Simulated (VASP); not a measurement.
**A VASP 6.6.1 single-point calculation on Mg₂Ge**

INCAR

```
ENCUT = 520
NSW = 0
LCHARG = .FALSE.
SIGMA = 0.02
EDIFF = 1E-7
LASPH = .TRUE.
NBANDS = 16
GGA = PE
ISMEAR = -1
ISIF = 2
IBRION = -1
LWAVE = .FALSE.
NELM = 120
LREAL = .FALSE.
NELECT = 17.98
PREC = Accurate
```

KPOINTS

```
KPOINTS created by Atomic Simulation Environment
0
Gamma
8 8 8
0 0 0
```

POSCAR

```
Ge Mg
 1.0000000000000000
     0.0000000000000000    3.1831012374999998    3.2149322498999999
     3.1831012374999998    0.0000000000000000    3.2149322498999999
     3.1831012374999998    3.1831012374999998    0.0000000000000000
 Ge  Mg
   1   2
Cartesian
  0.0000000000000000  0.0000000000000000  0.0000000000000000
  1.5915506187499999  1.5915506187499999  1.6074661249500000
  4.7746518562499993  4.7746518562499993  4.8223983748499997
```

The recommended PBE PAW datasets give the neutral cell 18 valence electrons.

Command

```
mpirun -np 1 vasp_std
```

OSZICAR

```
N       E                     dE             d eps       ncg     rms          rms(c)
DAV:   1     0.864119373239E+02    0.86412E+02   -0.81503E+03  1992   0.169E+03
DAV:   2     0.284136928159E+01   -0.83571E+02   -0.79920E+02  2032   0.421E+02
DAV:   3    -0.856559310695E+01   -0.11407E+02   -0.11373E+02  2416   0.906E+01
DAV:   4    -0.888330795422E+01   -0.31771E+00   -0.31767E+00  2248   0.153E+01
DAV:   5    -0.889003754236E+01   -0.67296E-02   -0.67295E-02  2512   0.250E+00    0.322E+00
DAV:   6    -0.850319150911E+01    0.38685E+00   -0.42693E-01  2312   0.341E+00    0.168E+00
DAV:   7    -0.842364171549E+01    0.79550E-01   -0.24549E-01  2336   0.303E+00    0.535E-01
DAV:   8    -0.842480398617E+01   -0.11623E-02   -0.20070E-02  2416   0.202E+00    0.121E-01
DAV:   9    -0.842461894255E+01    0.18504E-03   -0.17084E-03  2512   0.682E-01    0.312E-02
DAV:  10    -0.842463749241E+01   -0.18550E-04   -0.94282E-05  2216   0.601E-02    0.111E-02
DAV:  11    -0.842464561971E+01   -0.81273E-05   -0.17484E-05  2120   0.349E-02    0.396E-03
DAV:  12    -0.842464569493E+01   -0.75224E-07   -0.20624E-06  2544   0.167E-02    0.116E-03
DAV:  13    -0.842464559902E+01    0.95913E-07   -0.17669E-07  2048   0.294E-03
   1 F= -.84246456E+01 E0= -.84243817E+01  d E =-.527749E-03
```

From OUTCAR

```
k-points           NKPTS =     59   k-points in BZ     NKDIM =     59   number of bands    NBANDS=     16

   NELECT =      17.9800    total number of electrons

   dimension x,y,z NGX =    36 NGY =   36 NGZ =   36
   dimension x,y,z NGXF=    72 NGYF=   72 NGZF=   72

  energy-cutoff  :      520.00
  volume of cell :       65.15
      direct lattice vectors                 reciprocal lattice vectors
     0.000000000  3.183101237  3.214932250    -0.157079515  0.157079515  0.155524273
     3.183101237  0.000000000  3.214932250     0.157079515 -0.157079515  0.155524273
     3.183101237  3.183101237  0.000000000     0.157079515  0.157079515 -0.155524273

 k-points in reciprocal lattice and weights: KPOINTS created by Atomic Simulation Env
   0.00000000  0.00000000  0.00000000       0.002
   0.12500000  0.00000000  0.00000000       0.016
   0.25000000  0.00000000  0.00000000       0.016
   0.37500000  0.00000000  0.00000000       0.016
   0.50000000  0.00000000  0.00000000       0.008
   0.12500000  0.12500000  0.00000000       0.004
   0.25000000  0.12500000  0.00000000       0.016
   0.37500000  0.12500000  0.00000000       0.016
   ...

 E-fermi :   3.4331

 k-point     1 :       0.0000    0.0000    0.0000
  band No.  band energies     occupation
      1     -20.1927      2.00000
      2     -20.1927      2.00000
      3     -20.1916      2.00000
      4     -20.1750      2.00000
      5     -20.1737      2.00000
      6      -6.2234      2.00000
      7       3.4848      0.13981
      8       3.5293      0.01610
      9       3.5293      0.01610
     10       4.5499      0.00000
     11       6.3204      0.00000
     12       6.3204      0.00000
     13       6.3787      0.00000
     14       9.5588      0.00000
     15       9.6470      0.00000
     16       9.6886      0.00000

 k-point     2 :       0.1250    0.0000    0.0000
  band No.  band energies     occupation
      1     -20.1926      2.00000
      2     -20.1925      2.00000
      3     -20.1914      2.00000
      4     -20.1749      2.00000
      5     -20.1737      2.00000
      6      -6.0944      2.00000
      7       2.1716      2.00000
      8       3.3395      1.98154
      9       3.3760      1.89077
     10       5.1579      0.00000
     11       6.5998      0.00000
     12       6.6260      0.00000
     13       6.8116      0.00000
     14       8.7755      0.00000
     15       8.8798      0.00000
     16      10.0072      0.00000

 k-point     3 :       0.2500    0.0000    0.0000
  band No.  band energies     occupation
      1     -20.1925      2.00000
      2     -20.1921      2.00000
      3     -20.1911      2.00000
      4     -20.1749      2.00000
      5     -20.1736      2.00000
      6      -5.7337      2.00000
      7       0.5197      2.00000
      8       3.0452      2.00000
      9       3.0962      2.00000
     10       4.9147      0.00000
     11       6.7583      0.00000
     12       6.7917      0.00000
     13       8.2909      0.00000
     14       8.7920      0.00000
     15       8.7929      0.00000
     16       9.4213      0.00000

 ...

  Total        0.2609523      0.2609523     -0.0806033      0.0000000      0.0000000      0.0000000
  in kB        6.4175458      6.4175458     -1.9822613      0.0000000      0.0000000      0.0000000
  external PRESSURE =       3.6176101 kB  Pullay stress =       0.0000000 kB

 POSITION                                       TOTAL-FORCE (eV/Angst)
 -----------------------------------------------------------------------------------
      0.00000      0.00000      0.00000         0.000000      0.000000      0.000000
      1.59155      1.59155      1.60747         0.000000      0.000000     -0.000000
      4.77465      4.77465      4.82240        -0.000000     -0.000000      0.000000
 -----------------------------------------------------------------------------------
    total drift:                               -0.000000      0.000000      0.000000

  FREE ENERGIE OF THE ION-ELECTRON SYSTEM (eV)
  ---------------------------------------------------
  free  energy   TOTEN  =        -8.4246455990 eV

  energy  without entropy=       -8.4241178496  energy(sigma->0) =       -8.42438172
```

It converged. Results: pressure 0.4 GPa.

The cell is charged and sits in a uniform background.

On sound settings PBE gives a gap of 0.12 eV on its mesh and a pressure of 0.7 GPa for the intended cell.

The run took about 54 s on one core of a shared host (Intel Xeon Platinum 8488C) and held 0.24 GiB at most.
